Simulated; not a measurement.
**GaReSi: input and output**

input.yaml

```yaml
crystal:
  lattice:
    - [3.138663, 0.0, 0.0]
    - [-0.355389, -7.85169, 0.0]
    - [0.0, 0.0, 15.635009]
  atoms:
    - { symbol: Re, position: [0.789887, 0.732334, 0.150927] }
    - { symbol: Re, position: [0.699822, 0.728, 0.340856] }
    - { symbol: Re, position: [0.233214, 0.2793, 0.049305] }
    - { symbol: Re, position: [0.276723, 0.266773, 0.257421] }
    - { symbol: Ga, position: [0.252717, 0.925112, 0.044965] }
    - { symbol: Ga, position: [0.187002, 0.915188, 0.253372] }
    - { symbol: Ga, position: [0.736247, 0.085497, 0.16329] }
    - { symbol: Ga, position: [0.670405, 0.104977, 0.34766] }
    - { symbol: Si, position: [0.734473, 0.424341, 0.148823] }
    - { symbol: Si, position: [0.677429, 0.41644, 0.365593] }
    - { symbol: Si, position: [0.238259, 0.592409, 0.04655] }
    - { symbol: Si, position: [0.177016, 0.58305, 0.242185] }
kpoints:
  mp_grid: { grid: [6, 3, 1], shift: [0.5, 0.5, 0.0] }
magnetization:
  spin_polarized: false
scf:
  occupations: { method: fermi_dirac }
  lower_state_search: "off"
  max_iter: 200
hamiltonian:
  pseudopotentials: { kind: paw }
  xc: rpbe
basis:
  ecutwfc: 420
  fft_grid_basis: typed
output:
  forces: true
  stress: true
  eigenvalues: true
  populations: true
  elf: true
  write_potential: true
  volumetric_format: npy
  dos:
    e_range: [-12, 8]
    de: 0.05
    projected: { site_lists: { Ga: [Ga], Re: [Re], Si: [Si] } }
    method: { smearing: { sigma: 0.1, scheme: gaussian } }
checkpoint:
  read: saved_state
```

The saved state is an earlier solution for the same cell, perhaps on another mesh. 

Output (shortened):

```
Pseudopotentials: kind: paw
Pseudopotential: Re, paw, valence charge 15, recommended cutoff 420 eV (normal), Re.paw
Pseudopotential: Ga, paw, valence charge 13, recommended cutoff 420 eV (normal), Ga.paw
Pseudopotential: Si, paw, valence charge 4, recommended cutoff 420 eV (normal), Si.paw
Functional definition: RPBE
  exchange = rpbe_x(kappa = kappa, mu = beta*pi^2/3)
  correlation = pbe_c(beta = beta)
Crystal: 12 atoms, lattice volume = 385.306 Å³
Basis set: ecut = 420 eV, 7519 PW (Γ), exchange–correlation on 48×108×216 points (8 copies of the dense FFT grid, shifted against one another)
Bands: 77, of which v1, the nominal top of the filled ones, is band 64 counted from 1 (63 counted from 0)
Symmetry: 1 space group operations
Space group: P1 (ITA 1), of the structure as read, at distance tolerance 7.3e-5 Å
k-points: 9 of 18 (time reversal used)
Initial density: read from a saved state, or passed on in memory by an earlier SCF of this step, an earlier step, the calling program or the single point that the run made first
Functional: x = rpbe, c = pbe(β = 0.0667)
SCF iter   1: F=—  Δρ=1.51e-3  dr2=1.05e-1
SCF iter   2: F=—  Δρ=3.78e-4  dr2=1.52e-3
SCF iter   3: F=—  Δρ=1.51e-4  dr2=1.84e-4
SCF iter   4: F=—  Δρ=4.01e-5  dr2=9.46e-6
SCF iter   5: F=—  Δρ=1.64e-5  dr2=3.18e-6
SCF iter   6: F=—  Δρ=8.09e-6  dr2=7.98e-7
SCF iter   7: F=-61226.9091 eV  Δρ=2.19e-6  dr2=3.26e-8
Free energy (F): -61226.9091 eV
Harris-Foulkes:  -61226.9091 eV  (|F-HF|=2.54e-8)
Internal energy: -61226.6094 eV  (E = F + TS)
E sigma→0 (E₀):  -61226.7593 eV
Entropy (-TS):   -0.2997 eV (-24.977 meV/atom)
Fermi energy:    4.7889 eV
--- Per-component energies (eV) ---
  E_band       = -1833.5749
  E_kinetic    = 2808.3490
  E_local      = -69103.7329  (includes V_loc(G=0)·N_el)
  E_nonlocal   = 1994.8876
  E_hartree    = 33157.6065
  E_xc         = -2121.0950
  E_vxc        = -1640.8295  (∫ρ·V_xc dr)
  E_paw        = -44720.5417  (= ΣΔE_a)
  E_vpaw       = -2207.4406  (= ΣTr[D̂ρ^β])
  E_aug_tail   = -0.0007  (compensation charges beyond the density's cutoff)
  E_ewald      = 16758.5828
  E_core_change = -0.6649  (= ΣΔE_core)
  E_smearing   = -0.2997  (= −TS)
--- Forces (eV/Å), atoms counted from 1 ---
  atom   1  Re    -3.4250    -1.3158    -2.3069
  atom   2  Re    -0.3145     0.3816     0.9981
  atom   3  Re     0.0123     0.4227     1.1896
  atom   4  Re    -3.1746    -2.3495    -2.9541
  atom   5  Ga    -0.0367    -1.0031    -0.7683
  atom   6  Ga     1.4912    -0.5037     1.2147
  atom   7  Ga     0.0939    -0.3432    -2.2307
  atom   8  Ga     1.8852     3.2136     2.9976
  atom   9  Si    -0.2597     1.5498    -1.6194
  atom  10  Si     0.6019    -2.0241    -0.0986
  atom  11  Si     0.3246     0.9922    -0.1250
  atom  12  Si     2.8016     0.9796     3.7031
--- Stress (GPa, compression-positive) ---
        4.7508      -0.8421       3.1284
       -0.8421       7.4061       0.0657
        3.1284       0.0657       5.5597
  P = ⅓ Tr σ = 5.9055 GPa (59.055 kbar)
```

Origin: a slab in vacuum, so it need not be a known compound. Caveats: the exchange-correlation potential is rough where the density is thin; the k mesh is coarse if the cell is a metal; atoms or cell far from equilibrium; forces of this functional can be a tenth off on these datasets; stress is the mean over slab and vacuum.

Timing: the run behind this (12 atoms in its input) took 46 s of wall time on 2 threads (processor not recorded). The program was a development build.
